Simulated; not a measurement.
# ThSb (zincblende): equation of state

An exercise on one series of results from a longer session: the logs are not shown, and one member is left open.

Computed with an electronic-structure code (DFT PBEsol, scalar-relativistic, plane waves, PAW, unless a step's input says otherwise).

1 further run of the same task is left out (it didn't finish).

## The system as given

It takes space group F-43m (No. 216, cubic). Conventional cell: a = 6.995 Å, b = 6.995 Å, c = 6.995 Å, α = 90.00°, β = 90.00°, γ = 90.00°. Around Th (site symmetry -43m) lie 4 Sb at 3.03 Å. Sb (site symmetry -43m) is surrounded by 4 Th at 3.03 Å.

As a file:

```
CELL_PARAMETERS angstrom
0.00000 3.49727 3.49727
3.49727 0.00000 3.49727
3.49727 3.49727 0.00000
ATOMIC_POSITIONS crystal
Th 0.00000 0.00000 0.00000
Sb 0.25000 0.25000 0.25000
```

An earlier run at PBEsol left this cell at 42.775 Å³/atom and 0.00 GPa (8×8×8 mesh).

Volume factors to run: 0.980, 1.020, 0.960, 1.040.

Set-up of the first run:

input.yaml

```yaml
crystal:
  lattice:
    - [0.0, 3.4738022321, 3.4738022321]
    - [3.4738022321, 0.0, 3.4738022321]
    - [3.4738022321, 3.4738022321, 0.0]
  atoms:
    - { symbol: Th, position: [0.0, 0.0, 0.0] }
    - { symbol: Sb, position: [0.25, 0.25, 0.25] }
basis:
  ecutwfc: 420
  ecutrho_ratio: 4
kpoints:
  mp_grid: { grid: [8, 8, 8] }
hamiltonian:
  xc: pbesol
scf:
  occupations: { method: gaussian, width: 0.05 }
output:
  forces: true
  stress: true
  eigenvalues: true
```

Run with:

```sh
> dft run input.yaml --threads 4 --pin off --max-ram 4096MiB --backend cpu --events-out ev --progress --plain --runs-dir out
```

Steps of the session up to this table: Scaling the volume by 0.980; At 1.020 of the relaxed volume; At 0.960 of the relaxed volume; Volume × 1.040.

One table of the session follows, with a row left open; its other results are not shown here.

It belongs to the step «Energy and pressure against volume». 

| volume (Å³/atom) | energy (meV/atom) | pressure (GPa) |
| --- | --- | --- |
| 41.064 | 11.65 | 2.27 |
| 41.919 | ? | ? |
| 42.775 | 0.00 | 0.00 |
| 43.630 | 2.64 | -0.97 |
| 44.486 | 10.19 | -1.84 |

**Question.** Estimate the row for volume (Å³/atom) = 41.919.

Worked estimate for «energy (meV/atom)». A straight line through the neighbours (41.064, 11.65) and (42.775, 0.00) gives 11.65 + (0.00 − 11.65) × (41.919 − 41.064) / (42.775 − 41.064) = 5.83; a parabola fitted to 3 rows on both sides gives 3.01.

The run gave: energy (meV/atom): 2.80; pressure (GPa): 1.07. In «energy (meV/atom)» the line misses by +3.03 and the parabola by +0.21.

Cost: 5 of the runs behind this (PBEsol single point; inputs of 2 atoms) needed 2.6 to 14 s of wall time each (median 3.6 s), on 4 threads of Arm Neoverse N1. The hosts were shared with other jobs. The program was a development build.
